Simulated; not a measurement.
**Vibrational response of LiBH₄**

Method: DFT PBE, scalar-relativistic, plane waves, PAW. Settings: 420 eV plane-wave cutoff, Γ-centred 6×6×4 mesh, fixed occupations. No spin polarisation. Phonons by linear response, acoustic sum rule imposed.

Equilibrium structure at this level:
```xyz
12
Lattice="4.2560 -0.0059 0.0173 -0.1082 4.2877 0.0102 -0.0795 -0.3516 5.7399" Properties=species:S:1:pos:R:3 pbc="T T T"
Li   -0.1241    1.7540    4.3637
Li    1.9236    0.0377    1.4495
B     4.2055   -0.2364    5.6578
B     2.0328    1.8329    2.9897
H     0.9120    0.9615    0.0448
H     2.3882    2.7033    2.2116
H     1.9817    2.2629    4.1316
H     0.1025    3.4560    0.6568
H     0.9436    1.3811    2.6503
H     3.2157    0.6669    0.1404
H    -0.1468    3.7218    4.4741
H     2.8675    0.9334    2.9362
```

It was reached by relaxing an invented guess, and it needn't be the stable form of this composition.

Question: Is this structure stable against zone-centre distortions?

Answer: Yes, at Γ: no optical mode is imaginary. Strains and other wave vectors aren't tested by this run.

Question: List the optical modes at Γ without the LO field (i marks imaginary ones).

Answer:
```tsv
frequency (cm⁻¹)	degeneracy	IR intensity of the level ((D/Å)²/amu)
46	1	0.39
104	1	0.12
127	1	3.08
170	1	1.48
179	1	5.61
197	1	1.65
227	1	1.20
235	1	2.10
278	1	3.55
304	1	1.35
323	1	4.96
348	1	2.47
362	1	1.58
396	1	0.87
434	1	1.28
1024	1	0.81
1027	1	0.59
1048	1	0.64
1087	1	0.43
1107	1	0.90
1208	1	1.23
1245	1	0.28
1267	1	0.51
1297	1	1.42
1302	1	0.66
2337	1	1.90
2338	1	1.97
2360	1	9.96
2372	1	5.58
2399	1	14.03
2411	1	7.76
2413	1	3.43
2445	1	7.07
```

Time and hardware: the PBE phonon run behind this took 5.8 min (wall time) on one thread of Arm Neoverse V1, with a peak memory of 0.84 GiB. Launch command: `dft run input.yaml --threads 1 --pin off --max-ram 2560MiB --backend cpu --events-out ev --progress --plain --runs-dir out`. The host was shared with other jobs. The program was a development build.
